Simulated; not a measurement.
Computed with DFT PBE, scalar-relativistic, plane waves, PAW. Settings: cutoff 420 eV, Γ-centred meshes spaced at most about 0.3 Å⁻¹, and about 0.25 Å⁻¹ or finer for metals (2π included), Gaussian smearing. No spin polarisation.

These are static total energies at zero pressure.

Two relaxed structures of HfGe3:

A.

```xyz
8
Lattice="5.1523 0.0000 0.0000 0.0000 5.5751 0.0000 0.0000 0.0000 5.1328" Properties=species:S:1:pos:R:3 pbc="T T T"
Hf    0.0000    0.0000    3.1337
Hf    2.5761    2.7875    1.9991
Ge    0.0000    1.4630    0.6067
Ge    0.0000    4.1121    0.6067
Ge    2.5761    4.2505    4.5261
Ge    2.5761    1.3246    4.5261
Ge    2.5761    0.0000    1.9855
Ge    0.0000    2.7875    3.1473
```

B.

```xyz
8
Lattice="5.7448 0.0000 0.0000 -2.8724 4.9752 0.0000 0.0000 0.0000 5.2180" Properties=species:S:1:pos:R:3 pbc="T T T"
Hf    0.0000    3.3168    1.3045
Hf    2.8724    1.6584    3.9135
Ge    2.8724    3.2844    1.3045
Ge   -1.4081    4.1298    3.9135
Ge    1.4643    0.8454    1.3045
Ge    0.0000    1.6908    3.9135
Ge    4.2806    0.8454    1.3045
Ge    1.4081    4.1298    3.9135
```

Question: Which placement of the atoms is lower in energy, and by how much?

Answer: A is lower, by 72 meV/atom. The two share one framework of sites and differ in which element sits where. A has Hf and Ge ordered on hcp sites, space group Pmmn (No. 59), 18.4 Å³/atom and no gap on its mesh; B has the Ni3Sn (D0_19) type, space group P6_3/mmc (No. 194), 18.6 Å³/atom and no gap. Counting Ge atoms around Hf (those within 1.25 times the shortest such distance or 1.15 times the sum of covalent radii, 1.27 where that leaves under three), A and B both have Hf 12. Both come from invented guesses.

These runs have no spin–orbit coupling, which can matter for Hf. Cells relaxed within their symmetry can be saddle points.
